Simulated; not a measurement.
The cell of Cd₂S is invented: random cell by space group and Wyckoff sites (Cmmm, No. 65). Its size is a rough estimate.

```
CELL_PARAMETERS angstrom
2.44942 -3.99518 0.00000
2.44942 3.99518 0.00000
0.00000 0.00000 4.38735
ATOMIC_POSITIONS crystal
Cd 0.33486 0.66514 0.00000
Cd 0.66514 0.33486 0.00000
S 0.50000 0.50000 0.50000
```

Level of theory: DFT PBE, scalar-relativistic, plane waves, PAW. Cutoff 420 eV, Gaussian smearing, Γ-centred meshes. Cell and atoms relax first on a coarse mesh, the cell is then made exact in the group found at 0.06 to 0.08 Å, and last on a converged mesh; the steps can't lower the symmetry of their start. No spin polarisation.

A guess keeps its type if space group and coordination stay and the shape of the cell changes little (axis ratios within about 15 %, angles within 6°); the volume may change.

**Question.** Does it keep its structure type, or change into something else?

**Answer.** It doesn't keep its type. The symmetry stays Cmmm (No. 65). The volume per atom shrinks by 3.9 %, from 28.6 to 27.5 Å³. The shortest distance goes from 2.56 Å (Cd–S) to 2.59 Å (Cd–S). Counting neighbours within 15 % of an atom's shortest distance, the start has Cd 5, S 4 and the end Cd 4, S 4. In detail, at the end Cd is surrounded by 2 S at 2.59 Å and 2 Cd at 2.90 Å; around S lie 4 Cd at 2.59 Å.

Space group Cmmm (No. 65). a = 3.797 Å, b = 11.303 Å, c = 3.845 Å, α = 90.00°, β = 90.00°, γ = 90.00°
```
atom  site  symmetry       x       y       z
  Cd    4i       m2m  0.0000  0.6532  0.0000
   S    2c       mmm  0.5000  0.0000  0.5000
```

The last run used a 10×10×10 mesh for its 3-atom cell and Gaussian smearing of 0.01 eV. Symmetry constrained the relaxation, so the result can be a saddle point. Another cell of the same search, in P-4m2, lies 147 meV/atom lower, so this cell isn't the stable form at this level.

Time and hardware: 3 of the runs behind this (PBE cell relaxation; inputs of 3 to 6 atoms) needed 23 to 80 s of wall time each, on one thread of Intel Xeon 6975P-C (Granite Rapids). Launch command: `dft run input.yaml --threads 1 --pin off --max-ram 2560MiB --backend cpu --events-out ev --progress --plain --runs-dir out`. The hosts were shared, so the times are rough. The program was a development build.
